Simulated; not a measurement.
## Two states of EuMn2P2

```yaml
crystal:
  lattice:
    - [2.08828, 3.63773, 0.00078]
    - [-2.10406, 3.64684, 0.00541]
    - [-0.00786, 0.00607, 7.12242]
  atoms:
    - { symbol: Eu, position: [0.03340, 0.98482, 0.01058] }
    - { symbol: P, position: [0.39646, 0.29719, 0.27058] }
    - { symbol: P, position: [0.65430, 0.71672, 0.74960] }
    - { symbol: Mn, position: [0.35126, 0.24717, 0.63656] }
    - { symbol: Mn, position: [0.70203, 0.71810, 0.33057] }
```

Single point with PBE. Cutoff 420 eV, PAW datasets, 5×5×3 (shifted by 0.5, 0, 0.5 steps) k mesh, methfessel-paxton filling (width 0.0991 eV).

State A: Eu1 up, Mn4 down, Mn5 up (collinear spin). State B: Eu1 up, Mn4 up, Mn5 down (collinear spin).

**Question.** Which state is lower, and how do they differ?

**Answer.** State B is lower by 18.4 meV an atom at zero smearing.

```csv
state,free energy (meV/atom),largest moment in a small sphere (μB),net moment (μB/cell),gap on mesh (eV),pressure (GPa),largest force (eV/Å)
A,18.7,6.64,6.86,metal,-1.8,3.60
B,0.0,6.63,7.00,metal,-1.9,3.70
```

Origin: a strained cell with displaced atoms, so it need not be a known compound. Caveats: the k mesh is coarse if the cell is a metal; atoms or cell far from equilibrium; f shells without a U or exact exchange are poorly placed.

Timing: of two timed runs behind this (inputs of 5 atoms), the shorter needed 2.4 min of wall time and the longer 2.5 min, on one thread (processor not recorded). The program was a development build.
